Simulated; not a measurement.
**CdHPtF$_{6}$ in the program, relaxation**

The command:

```bash
dft run input.yaml --threads 2 --pin off --max-ram 4096MiB --backend cpu --events-out ev --progress --plain --runs-dir out
```

input.yaml:

```yaml
crystal:
  lattice:
    - [5.269988, 0.00064, -0.002595]
    - [-2.634439, 4.543645, 0.009292]
    - [-2.63728, 1.523126, 5.019954]
  atoms:
    - { symbol: F, position: [0.212353, 0.070615, 0.763547] }
    - { symbol: F, position: [0.918964, 0.374999, 0.78831] }
    - { symbol: F, position: [0.614429, 0.759406, 0.793155] }
    - { symbol: F, position: [0.753147, 0.912329, 0.210072] }
    - { symbol: F, position: [0.105425, 0.64179, 0.225363] }
    - { symbol: F, position: [0.348306, 0.229622, 0.218387] }
    - { symbol: Cd, position: [0.502309, 0.509384, 0.516303] }
    - { symbol: Pt, position: [0.020413, 0.97501, 0.010066] }
    - { symbol: H, position: [0.20867, 0.769316, 0.565752] }
kpoints:
  mp_grid: { grid: [4, 4, 4], shift: [0.5, 0.0, 0.5] }
magnetization:
  spin_polarized: false
scf:
  occupations: { method: fermi_dirac }
  lower_state_search: "off"
hamiltonian:
  pseudopotentials: { kind: paw }
  xc: pbe
basis:
  ecutwfc: 420
  fft_grid_basis: typed
relax:
  max_steps: 40
  cell: { p_target: 0.0 }
output:
  forces: true
  stress: true
  eigenvalues: true
  bader: false
  populations: true
  elf: true
  write_potential: true
  volumetric_format: npy
  dos:
    e_range: [-12, 8]
    de: 0.05
    projected: { site_lists: { Cd: [Cd], F: [F], H: [H], Pt: [Pt] } }
  write_density: true
checkpoint:
  read: saved_state
```

Origin of the cell: a cell with a point defect, so it need not be a known compound.

The smearing width isn't typed, so it takes its default of 0.1 eV.

The saved state is a converged single point of the same cell.

Steps («new basis» is an SCF on plane waves selected anew at the same cell):

```csv
step,ΔF (meV/atom),max force component (eV/Å),P (GPa),volume (Å³),SCF iterations,step was
1,0.0,7.966,8.85,120.12,7,accepted
2,-145.8,1.672,1.08,123.18,11,accepted
3,-192.3,1.526,0.84,121.74,11,accepted
4,-275.6,3.116,1.06,120.36,12,accepted
5,-415.4,1.669,1.51,119.79,12,accepted
6,-294.5,17.526,6.17,122.18,12,rejected
7,-446.0,1.028,0.61,121.21,18,accepted
8,-464.2,0.688,-0.34,123.04,12,accepted
9,-470.7,0.408,-0.42,123.74,11,accepted
10,-472.7,0.183,-0.08,123.52,11,accepted
11,-473.4,0.145,0.00,123.56,8,accepted
12,-473.5,0.259,0.20,123.71,9,accepted
13,-473.6,0.080,-0.01,123.89,7,accepted
14,-473.6,0.023,0.01,123.86,7,accepted
15,-473.7,0.010,-0.01,123.90,8,accepted
16,-473.6,0.014,-0.02,123.95,13,accepted
17,-473.7,0.011,-0.02,123.91,8,accepted
18,-473.7,0.004,0.00,123.90,8,accepted
19,-478.2,0.005,0.55,123.90,12,new basis
20,-478.6,0.038,0.11,125.79,10,accepted
21,-478.3,0.020,-0.01,126.80,10,accepted
22,-478.3,0.014,0.00,126.83,9,accepted
23,-478.3,0.019,-0.02,126.89,8,rejected
24,-478.4,0.007,0.00,126.83,13,accepted
25,-480.3,0.007,0.10,126.83,11,new basis
26,-480.2,0.012,0.03,127.43,9,accepted
27,-480.2,0.012,0.00,127.64,10,accepted
28,-480.2,0.006,0.00,127.66,8,accepted
29,-480.6,0.006,0.02,127.66,9,new basis
30,-480.5,0.003,0.01,127.83,9,accepted
31,-480.6,0.003,0.01,127.83,7,new basis
32,-480.6,0.002,0.00,127.97,10,accepted
33,-480.6,0.002,0.00,127.97,6,new basis
```

The starting structure.

Space group P1 (No. 1); the run's cell has a = 5.270 Å, b = 5.252 Å, c = 5.872 Å, α = 63.18°, β = 116.71°, γ = 120.10°. Shortest distances: F–Pt 1.77 Å, F–H 1.96 Å, Cd–F 2.23 Å, F–F 2.60 Å, Cd–H 2.69 Å, H–Pt 2.79 Å.

The relaxed structure.

Space group P1 (No. 1); the run's cell has a = 5.044 Å, b = 5.634 Å, c = 6.141 Å, α = 60.20°, β = 115.44°, γ = 119.35°. Shortest distances: F–H 0.99 Å, F–Pt 1.96 Å, Cd–F 2.15 Å, F–F 2.46 Å, H–Pt 2.78 Å, Cd–H 2.82 Å.

```xyz
9
Lattice="5.0426 -0.1301 -0.0159 -2.6335 4.9775 0.1850 -2.5739 1.8984 5.2430" Properties=species:S:1:pos:R:3 pbc="T T T"
F    -1.0530    1.8982    3.9761
F     1.7291    3.4113    4.0885
F    -1.2842    4.8845    3.7781
F     0.8561    5.0131    1.4097
F    -1.9350    3.5974    1.2344
F     0.7804    1.7428    1.2376
Cd   -0.0539    3.2799    2.4964
Pt   -2.6385    5.1019    0.1859
H    -2.1593    4.4523    3.9532
```

| Item | Value |
| --- | --- |
| Free energy lowered by | 480.6 meV/atom |
| Volume change | 6.54 % |
| Final pressure | 0.00 GPa |
| Relaxation steps listed | 33 |

Caveats: no moments, though an odd count or open d shells may carry them; no spin-orbit coupling, though heavy elements are present; the given cell is far from equilibrium, with atoms too close or a volume far off; the k mesh is coarse if the cell is a metal.

Time: 15 min on 2 threads of Arm Neoverse N1, with other jobs on the host, peak memory 0.54 GiB, from a saved density.
